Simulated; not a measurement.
# Structure relaxation of TePt

Theory: DFT PBE, scalar-relativistic, plane waves, PAW. Cutoff 420 eV, Γ-centred k mesh, Gaussian smearing, no spin polarisation in the final step.

The start puts TePt on the caesium chloride structure type (Pm-3m, No. 221), with Te in place of Cs, Pt in place of Cl, at a guessed volume.

```xyz
2
Lattice="3.5085 0.0000 0.0000 0.0000 3.5085 0.0000 0.0000 0.0000 3.5085" Properties=species:S:1:pos:R:3 pbc="T T T"
Te    0.0000    0.0000    0.0000
Pt    1.7543    1.7543    1.7543
```

Cell and atoms relax at zero pressure; the relaxation can't lower the symmetry of the start. After a coarse first stage the cell is made exact in the group found at 0.06 Å.

The zero of energy is the elements' standard structures at the same level; no fitted shifts are applied.

Problem. Which crystal results?

Solution. It keeps Pm-3m (No. 221). The result has the caesium chloride structure. Conventional cell: a = 3.442 Å. Te is coordinated by 8 Pt at 2.98 Å and 6 Te at 3.44 Å; Pt is coordinated by 8 Te at 2.98 Å and 6 Pt at 3.44 Å.

```xyz
2
Lattice="3.4422 0.0000 0.0000 0.0000 3.4422 0.0000 0.0000 0.0000 3.4422" Properties=species:S:1:pos:R:3 pbc="T T T"
Te    0.0000    0.0000    0.0000
Pt    1.7211    1.7211    1.7211
```

Problem. What are its volume, energy, density and gap?

Solution. The volume per atom is 20.39 Å³ and the density is 13.14 g/cm³. The energy over the elements is 0.17 eV/atom. The gap on the 16×16×16 mesh is 0 eV (a metal).

The final run used a 16×16×16 mesh on its 2-atom cell and 0.10 eV smearing. For metals, differences of a few meV/atom aren't resolved. Spin–orbit coupling is left out. A structure relaxed within its symmetry needn't be a true minimum. The steps took about 18 core-seconds in all.

Cost: 3 runs of about 0.3 core-minutes in all, on Intel Xeon 6975P-C (Granite Rapids) (shared hosts).